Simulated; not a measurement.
Elements on the sites of an ideal rock salt lattice, at a guessed lattice constant:

```
CELL_PARAMETERS angstrom
2.31455 2.31455 4.62910
-2.31455 -2.31455 4.62910
6.94365 -4.62910 2.31455
ATOMIC_POSITIONS crystal
N 0.95000 0.75000 0.60000
N 0.85000 0.25000 0.80000
N 0.35000 0.75000 0.80000
N 0.75000 0.75000 0.00000
N 0.15000 0.75000 0.20000
N 0.05000 0.25000 0.40000
N 0.55000 0.75000 0.40000
N 0.45000 0.25000 0.60000
N 0.25000 0.25000 0.00000
N 0.65000 0.25000 0.20000
Sc 0.60000 0.00000 0.80000
Sc 0.00000 0.00000 0.00000
Sc 0.30000 0.50000 0.40000
Sc 0.80000 0.00000 0.40000
Sc 0.50000 0.50000 0.00000
Zr 0.20000 0.00000 0.60000
Zr 0.10000 0.50000 0.80000
Zr 0.40000 0.00000 0.20000
Zr 0.70000 0.50000 0.60000
Zr 0.90000 0.50000 0.20000
```

Cell and atoms were relaxed without symmetry on coarser meshes and computed once more. Computed with DFT PBE, scalar-relativistic, plane waves, PAW.

Cutoff 420 eV; k points 7×6×4 on the computed 20-atom cell (Γ-centred); Gaussian smearing, width 0.10 eV; no spin polarisation.

The relaxation ran on 3×3×2 (shifted) k points with a smearing of 0.1 eV, from sites shaken by 0.02 Å.

Question: What does the relaxation give?

Answer: A volume of 11.79 Å³/atom and no gap on the mesh. It lies 1.86 eV/atom below the elements' standard states (static lattices, no corrections for gases). The atoms leave their sites by 0.01 Å (root mean square) and 0.03 Å at most, and the cell stretches by up to 0.4 % at fixed volume.

```yaml
crystal:
  lattice:
    - [2.27949, 2.28900, 4.53542]
    - [-2.28615, -2.27764, 4.53308]
    - [6.83371, -4.55070, 2.25645]
  atoms:
    - { symbol: N, position: [0.94927, 0.75035, 0.59859] }
    - { symbol: N, position: [0.84779, 0.25042, 0.80130] }
    - { symbol: N, position: [0.34862, 0.75141, 0.80122] }
    - { symbol: N, position: [0.74879, 0.75124, 0.99848] }
    - { symbol: N, position: [0.14857, 0.75100, 0.19986] }
    - { symbol: N, position: [0.04945, 0.25098, 0.39969] }
    - { symbol: N, position: [0.54849, 0.75090, 0.39962] }
    - { symbol: N, position: [0.44922, 0.25116, 0.59859] }
    - { symbol: N, position: [0.24981, 0.25067, 0.99849] }
    - { symbol: N, position: [0.64918, 0.25108, 0.19981] }
    - { symbol: Sc, position: [0.59822, 0.00104, 0.80223] }
    - { symbol: Sc, position: [0.99866, 0.00077, 0.99870] }
    - { symbol: Sc, position: [0.29961, 0.50087, 0.39832] }
    - { symbol: Sc, position: [0.79900, 0.00093, 0.39990] }
    - { symbol: Sc, position: [0.49941, 0.50116, 0.99817] }
    - { symbol: Zr, position: [0.19892, 0.00100, 0.59852] }
    - { symbol: Zr, position: [0.09816, 0.50121, 0.80298] }
    - { symbol: Zr, position: [0.39945, 0.00088, 0.19865] }
    - { symbol: Zr, position: [0.69857, 0.50037, 0.59850] }
    - { symbol: Zr, position: [0.89900, 0.50122, 0.20041] }
```

The final mesh leaves forces up to 0.17 eV/Å and stresses up to 0.9 GPa: the relaxation ran on a coarser mesh, so the cell's shape, its bonds and its energy belong partly to that mesh.

Cost: 2 runs of about 4.4 core-minutes in all (earlier runs that led there not counted), on Intel Xeon 6975P-C (Granite Rapids) (shared hosts).